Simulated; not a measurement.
Input

```yaml
crystal:
  lattice:
    - [2.5225912199, 0.0, 0.0]
    - [0.0, 2.5225912199, 0.0]
    - [0.0, 0.0, 2.5225912199]
  atoms:
    - { symbol: Zn, position: [0.0, 0.0, 0.0] }
hamiltonian:
  xc: lda
  pseudopotentials:
    kind: paw_fr
    paw:
      Zn: "pseudopotentials/Zn.paw"
basis:
  ecutwfc: 420
  fft_grid_basis: typed
kpoints:
  mp_grid: { grid: [12, 12, 12], shift: [0, 0, 0] }
magnetization:
  noncollinear: true
  spin_orbit: true
scf:
  occupations: { method: fermi_dirac, width: 0.1 }
```

Output

```
Warning: the record states the generating functional pbe (its physics header spells it `PBE`), which answers neither for hamiltonian.xc's functional nor for the lda family's — results may be inconsistent (PPs are generated against a specific XC)
Engine: dft, x86_64-unknown-linux-gnu
Pseudopotentials: kind: paw_fr
Pseudopotential: Zn, paw_fr, valence charge 12, recommended cutoff 420 eV (normal) 
Functional definition: SPW92
  exchange = slater_x
  correlation = pw_c
non-collinear run that drives no moment, with spin-orbit: no starting moment large enough to seed its density (crystal.atoms[].spin), no starting occupations that ask for one, no magnetisation constraint and no magnetic field, so the semilocal B_xc is pinned to zero
Crystal: 1 atoms, lattice volume = 16.052 Å³
Basis set: ecut = 420 eV, 305 PW (Γ)
Bands: 20, of which v1, the nominal top of the filled ones, is band 12 counted from 1 (11 counted from 0)
Symmetry: 48 space group operations + 48 with time reversal
Magnetic group: BNS 221.93 (UNI 1595), of the structure as read, at distance tolerance 2.5e-5 Å
k-points: 84 of 1728
Projection manifold: j_resolved (fully-relativistic pseudo-atomic orbitals)
Non-local potential: Zn, projectors of the file, l = 0: 2, l = 1: 4, l = 2: 6, l = 3: 2
PAW form: soft (Blöchl's): semilocal exchange-correlation on the pseudo side does not see the compensation charge
PAW frozen core: Zn, regenerated for the run's functional, and the local potential with it (the file was generated under x = pbe(κ = 0.804, μ = 0.2195149727645171), c = pbe(β = 0.06672455060314922))
PAW one-centre angular grid: Zn, 590 points (default); XC on 64 Gauss nodes
Initial density: superposition of atomic densities (chi_scale 0.1, normalization cell)
Initial wavefunctions: pseudopotential atomic-orbital guess
Functional: x = slater, c = lda
SCF iter   1: F=—  HF=-3246.152294 eV  |F-HF|=—  |Δ(HF+E_count)|=         —  Δρ=5.52e-2  dr2=3.73e-1  dr2_m=0.00e0 (ungated)  ethr=3.10e-3  |M|=0.00e0 ∫|m|=0.00e0 μB  |m|>n=0.0e0 m-floor=0.0e0 τ_xc=0.0e0  β_m=0.30  ⟨swp⟩=5.2  Hψ=4316  notcnv=0  defer=14
SCF iter   2: F=—  HF=-3246.068076 eV  |F-HF|=—  |Δ(HF+E_count)|=   8.42e-2  Δρ=2.40e-2  dr2=9.28e-2  dr2_m=0.00e0 (ungated)  ethr=3.10e-3  |M|=0.00e0 ∫|m|=0.00e0 μB  |m|>n=0.0e0 m-floor=0.0e0 τ_xc=0.0e0  β_m=0.38  ⟨swp⟩=3.0  Hψ=1781  notcnv=0  defer=196
SCF iter   3: F=—  HF=-3246.034884 eV  |F-HF|=—  |Δ(HF+E_count)|=   3.32e-2  Δρ=8.82e-3  dr2=1.30e-2  dr2_m=0.00e0 (ungated)  ethr=7.73e-4  |M|=0.00e0 ∫|m|=0.00e0 μB  |m|>n=0.0e0 m-floor=0.0e0 τ_xc=0.0e0  β_m=0.55  ⟨swp⟩=2.2  Hψ=1016  notcnv=0  defer=196
SCF iter   4: F=—  HF=-3246.027109 eV  |F-HF|=—  |Δ(HF+E_count)|=   7.78e-3  Δρ=2.81e-3  dr2=3.90e-4  dr2_m=0.00e0 (ungated)  ethr=1.08e-4  |M|=0.00e0 ∫|m|=0.00e0 μB  |m|>n=0.0e0 m-floor=0.0e0 τ_xc=0.0e0  β_m=0.78  ⟨swp⟩=2.1  Hψ=1535  notcnv=0  defer=196
SCF iter   5: F=—  HF=-3246.027557 eV  |F-HF|=—  |Δ(HF+E_count)|=   4.49e-4  Δρ=1.68e-4  dr2=2.64e-6  dr2_m=0.00e0 (ungated)  ethr=3.25e-6  |M|=0.00e0 ∫|m|=0.00e0 μB  |m|>n=0.0e0 m-floor=0.0e0 τ_xc=0.0e0  β_m=0.80  ⟨swp⟩=2.0  Hψ=1211  notcnv=0  defer=196
SCF iter   6: F=—  HF=-3246.027556 eV  |F-HF|=—  |Δ(HF+E_count)|=   1.66e-6  Δρ=3.19e-5  dr2=1.16e-7  dr2_m=0.00e0 (ungated)  ethr=2.20e-8  |M|=0.00e0 ∫|m|=0.00e0 μB  |m|>n=0.0e0 m-floor=0.0e0 τ_xc=0.0e0  β_m=0.89  ⟨swp⟩=2.0  Hψ=1231  notcnv=0  defer=196
SCF iter   7: F=-3246.027556 eV  HF=-3246.027556 eV  |F-HF|=1.28e-10  |Δ(HF+E_count)|=   1.48e-8  Δρ=8.52e-7  dr2=1.10e-10  dr2_m=0.00e0 (ungated)  ethr=8.33e-10  |M|=0.00e0 ∫|m|=0.00e0 μB  |m|>n=0.0e0 m-floor=0.0e0 τ_xc=0.0e0  ⟨swp⟩=2.1  Hψ=1699  notcnv=0
SCF 1 converged in 7 iterations: F = -3246.027556 eV  dr2 = 1.10e-10
SCF converged after 7 iterations
Magnetization: |M| = 0.0000 μB,  M = (+0.0000, +0.0000, +0.0000) μB
Absolute magnetization: 0.0000 μB (∫|m|)
  site 0: m = (+0.0000, +0.0000, +0.0000) μB, |m| = 0.0000 μB  (R = 1.04 Å)
Free energy (F): -3246.027556 eV
Harris-Foulkes:  -3246.027556 eV  (|F-HF|=1.28e-10)
Internal energy: -3246.016028 eV  (E = F + TS)
E sigma→0 (E₀):  -3246.021792 eV
Entropy (-TS):   -0.011527 eV (-11.527 meV/atom)
Fermi energy:    9.631610 eV
--- Per-component energies (eV) ---
  E_band       = 33.280071
  E_kinetic    = 131.902317
  E_local      = -1609.148212  (includes V_loc(G=0)·N_el)
  E_nonlocal   = 612.703240
  E_hartree    = 671.751229
  E_xc         = -136.282586
  E_vxc        = -54.345337  (∫ρ·V_xc dr)
  E_paw        = -1752.386249  (= ΣΔE_a)
  E_vpaw       = -391.334448  (= ΣTr[D̂ρ^β])
  E_aug_tail   = -0.000381  (compensation charges beyond the density's cutoff)
  E_ewald      = -1166.117435
  E_core_change = 1.562049  (= ΣΔE_core)
  E_smearing   = -0.011527  (= −TS)
  E_closure    = -0.000000  (closes the sum)
  Σ components = -3246.027556   (vs F -3246.027556, Δ=0.00e0)
```

Time and hardware: the run behind this took 2.1 s of wall time on 2 threads of Intel Xeon Platinum 8375C (Ice Lake). The host was shared, so the time is rough. The program was a development build.
